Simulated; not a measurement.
The calculation used DFT PBE, scalar-relativistic, plane waves, PAW. Cutoff 420 eV, Γ-centred meshes of about 0.25 Å⁻¹ or finer for metals and 0.3 Å⁻¹ for insulators (2π included), Gaussian smearing. No spin polarisation.

Temperature and zero-point effects are left out.

Two forms of ZrMo2C3 were relaxed alike.

1.

```xyz
6
Lattice="3.1492 0.0000 0.0000 -1.5746 2.7273 0.0000 0.0000 0.0000 7.7903" Properties=species:S:1:pos:R:3 pbc="T T T"
Zr    0.0000    0.0000    0.0000
Mo    0.0000    1.8182    2.6262
Mo    1.5746    0.9091    5.1641
C     1.5746    0.9091    1.4122
C     0.0000    1.8182    6.3781
C     0.0000    0.0000    3.8951
```

2.

```xyz
6
Lattice="-1.5858 1.5858 6.6662 1.5858 -1.5858 6.6662 1.5858 1.5858 -6.6662" Properties=species:S:1:pos:R:3 pbc="T T T"
Zr    0.0000    0.0000    0.0000
Mo    0.0000    0.0000    4.4543
Mo    0.0000    0.0000    8.8781
C     0.0000    0.0000    2.2869
C     0.0000    0.0000   11.0454
C     0.0000    0.0000    6.6662
```

Problem. Which arrangement of the elements on these sites is preferred, and by what margin?

Solution. Cell 1 is lower, by 50 meV/atom. The two share one framework of sites and differ in which element sits where. Cell 1 has Zr and Mo ordered on rock salt sites, space group P-3m1 (No. 164), 11.2 Å³/atom and no gap on its mesh; cell 2 has Zr and Mo ordered on rock salt sites, space group I4/mmm (No. 139), 11.2 Å³/atom and no gap. Counting C atoms around Mo and Zr (those within 1.25 times the shortest such distance or 1.15 times the sum of covalent radii), cell 1 and cell 2 both have Zr 6, Mo 6. In cell 1, Zr has 6 C at 2.30 Å, 6 Zr at 3.15 Å and 6 Mo at 3.19 Å; Mo has 6 C at 2.19–2.22 Å, 9 Mo at 3.12–3.15 Å and 3 Zr at 3.19 Å; around C on a site of symmetry 3m lie 3 Mo at 2.19 Å and 3 Zr at 2.30 Å; 1 more site not described. In cell 2, Zr has 6 C at 2.24–2.29 Å, 8 Mo at 3.15 Å and 4 Zr at 3.17 Å; Mo is surrounded by 6 C at 2.17–2.24 Å and 4 Zr at 3.15 Å; C on a site of symmetry 4mm has 5 Mo at 2.17–2.24 Å and 1 Zr at 2.29 Å; 1 more site not described. Both come from trial cells of a structure search, whose lowest cell (R3m, 11.2 Å³/atom) lies 90 meV/atom below the lower of the two.

Trial moments fell under 0.15 μB along the way in P-3m1 and I4/mmm; another start might hold them. Cells relaxed within their symmetry can be saddle points.

Wall times with 6 atoms in the input, where recorded: PBE single point (2 runs), 4 to 14 s each; PBE cell relaxation (3 runs), 25 s to 2.1 min each. They ran on one thread of Intel Xeon Gold 6455B (Sapphire Rapids). Launch command: `dft run input.yaml --threads 1 --pin off --max-ram 2560MiB --backend cpu --events-out ev --progress --plain --runs-dir out`. Each time covers all that its run computed. The hosts were shared with other jobs. The program was a development build.
